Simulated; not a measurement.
# Ti3SiC2: the cost of one run

Computed with an electronic-structure code (DFT PBE, scalar-relativistic, plane waves, PAW, unless a step's input says otherwise).

## 1. The structure to begin with

Symmetry: P6_3/mmc, No. 194, hexagonal system. Conventional cell: a = 3.073 Å, b = 3.073 Å, c = 17.730 Å, α = 90.00°, β = 90.00°, γ = 120.00°. Ti (site symmetry -3m) is surrounded by 6 C at 2.19 Å. Ti (site symmetry 3m) is surrounded by 3 C at 2.09 Å and 3 Si at 2.71 Å. Si (site symmetry -6m2) is surrounded by 6 Ti at 2.71 Å. Around C (site symmetry 3m) lie 6 Ti at 2.09 to 2.19 Å.

As a file:

```
CELL_PARAMETERS angstrom
3.07253 0.00000 0.00000
-1.53627 2.66089 0.00000
0.00000 0.00000 17.72979
ATOMIC_POSITIONS crystal
Ti 0.00000 0.00000 0.00000
Ti 0.00000 0.00000 0.50000
Ti 0.66667 0.33333 0.13475
Ti 0.33333 0.66667 0.63475
Ti 0.66667 0.33333 0.36525
Ti 0.33333 0.66667 0.86525
Si 0.00000 0.00000 0.25000
Si 0.00000 0.00000 0.75000
C 0.33333 0.66667 0.07229
C 0.66667 0.33333 0.57229
C 0.33333 0.66667 0.42771
C 0.66667 0.33333 0.92771
```

It is the result of an earlier relaxation at this level (volume 12.08 Å³/atom; gap on the mesh: none (metal)).

The unstrained cell was computed beforehand with the same settings: E(σ→0) = -17283.4562 eV for 12 atoms, gap none (metal).

## 2. At -2.0 %

input.yaml reads:

```yaml
crystal:
  lattice:
    - [3.0110800333, 0.0, 0.0]
    - [-1.5055400166, 2.6076718017, 0.0]
    - [0.0, 0.0, 17.9425458312]
  atoms:
    - { symbol: Ti, position: [0.0, 0.0, 0.0] }
    - { symbol: Ti, position: [0.0, 0.0, 0.5] }
    - { symbol: Ti, position: [0.6666666667, 0.3333333333, 0.1347471511] }
    - { symbol: Ti, position: [0.3333333333, 0.6666666667, 0.6347471511] }
    - { symbol: Ti, position: [0.6666666667, 0.3333333333, 0.3652528489] }
    - { symbol: Ti, position: [0.3333333333, 0.6666666667, 0.8652528489] }
    - { symbol: Si, position: [0.0, 0.0, 0.25] }
    - { symbol: Si, position: [0.0, 0.0, 0.75] }
    - { symbol: C, position: [0.3333333333, 0.6666666667, 0.0722894781] }
    - { symbol: C, position: [0.6666666667, 0.3333333333, 0.5722894781] }
    - { symbol: C, position: [0.3333333333, 0.6666666667, 0.4277105219] }
    - { symbol: C, position: [0.6666666667, 0.3333333333, 0.9277105219] }
basis:
  ecutwfc: 420
kpoints:
  mp_grid: { grid: [12, 12, 2] }
hamiltonian:
  xc: pbe
scf:
  occupations: { method: gaussian, width: 0.1 }
output:
  forces: true
  stress: true
  eigenvalues: true
relax:
  adjacent_minimum: "off"
  f_tol: 0.008
  max_steps: 40
  cell: { stress_tol: 0.015, fix: [a, b, gamma] }
```

On the command line:

```sh
$ dft run input.yaml --threads 2 --pin off --max-ram 5120MiB --backend cpu --events-out ev --progress --plain --runs-dir out
```

**Question.** How long does this run take on 2 threads of Arm Neoverse V2, shared host, and how much memory does it need?

About 48 s, with a peak of 0.61 GiB.
